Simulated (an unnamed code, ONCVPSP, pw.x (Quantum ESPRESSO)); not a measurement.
# Equation-of-state test of one ONCV potential (beryllium (Be))

* Element: beryllium
* Generator: ONCVPSP 4.0.1.1 (patched build)
* Type: optimised norm-conserving Vanderbilt (ONCV)
* Functional: PBE
* Relativity: scalar-relativistic
* Frozen core: [He]
* Valence charge: 2
* Reference configuration: 2s2
* Partial waves: 2s: rc 1.65 bohr, ncon 4, nbas 7, qcut 4 1/bohr, 2 projectors, debl 1.4 Ha; p scattering state at 0.28 Ha: rc 1.40 bohr, ncon 4, nbas 7, qcut 6.6 1/bohr, 2 projectors, debl 3.5 Ha; d scattering state at 0.11 Ha: rc 1.40 bohr, ncon 4, nbas 8, qcut 7.3 1/bohr, 2 projectors, debl 2.5 Ha
* Local potential: polynomial inside 1.05 bohr (lpopt 5, dvloc0 0 Ha)
* Core correction: Teter function, parameters optimised by the program

Crystal test: fcc Be in pw.x 7.5, no spin, 18³ k-points, Fermi–Dirac smearing 0.01 Ry, cutoffs 50/200 Ry. The lattice is a test structure that the element need not adopt, and mesh and smearing are coarse.

pw.x input:

```
&control
  calculation='scf', prefix='x', pseudo_dir='./', outdir='./tmp', tstress=.true., disk_io='low'
/
&system
  ibrav=0, nat=1, ntyp=1, ecutwfc=50, ecutrho=200, nbnd=8,
  occupations='smearing', smearing='fd', degauss=0.01
/
&electrons
  conv_thr=1e-09, mixing_beta=0.4, electron_maxstep=70
/
ATOMIC_SPECIES
Be 1.0 Be.UPF
CELL_PARAMETERS angstrom
  0.00000000 1.58169236 1.58169236
  1.58169236 0.00000000 1.58169236
  1.58169236 1.58169236 0.00000000
ATOMIC_POSITIONS crystal
Be 0.0000 0.0000 0.0000
K_POINTS automatic
18 18 18 0 0 0
```

```bash
pw.x < Be.scf.in > Be.scf.out
```

**Question.** How does the run end?

**Answer.** It converges; the pressure is -2.01 GPa against -0.36 GPa from all-electron LAPW.  The log shows:

```
Message from routine setup:
     using ibrav=0 with symmetry is DISCOURAGED, use correct ibrav instead
     lattice parameter (alat)  =       4.2270  a.u.
     unit-cell volume          =      53.4063 (a.u.)^3
     number of electrons       =         2.00
     number of Kohn-Sham states=            8
     kinetic-energy cutoff     =      50.0000  Ry
     charge density cutoff     =     200.0000  Ry
     scf convergence threshold =      1.0E-09
     Exchange-correlation= PBE
     number of k points=   195  Fermi-Dirac smearing, width (Ry)=  0.0100
     iteration #  1     ecut=    50.00 Ry     beta= 0.40
     total energy              =      -2.54407796 Ry
     estimated scf accuracy    <       0.00006481 Ry
     iteration #  2     ecut=    50.00 Ry     beta= 0.40
     total energy              =      -2.54415085 Ry
     estimated scf accuracy    <       0.00002403 Ry
     iteration #  3     ecut=    50.00 Ry     beta= 0.40
     total energy              =      -2.54415263 Ry
     estimated scf accuracy    <       0.00000001 Ry
     iteration #  4     ecut=    50.00 Ry     beta= 0.40
     the Fermi energy is     8.5393 ev
!    total energy              =      -2.54415266 Ry
     estimated scf accuracy    <          2.6E-10 Ry
     smearing contrib. (-TS)   =      -0.00053154 Ry
     The total energy is F=E-TS. E is the sum of the following terms:
     one-electron contribution =       2.04792811 Ry
     hartree contribution      =       0.00137128 Ry
     xc contribution           =      -1.52506155 Ry
     ewald contribution        =      -3.06785895 Ry
     convergence has been achieved in   4 iterations
          total   stress  (Ry/bohr**3)                   (kbar)     P=      -20.10
```

Timing: one of the runs behind this, made with ONCVPSP, took 3.2 s on one thread of Arm Neoverse V2. Launch command: `oncvpsp.x < Be.dat > Be.out`. The host was shared, so the time is rough.
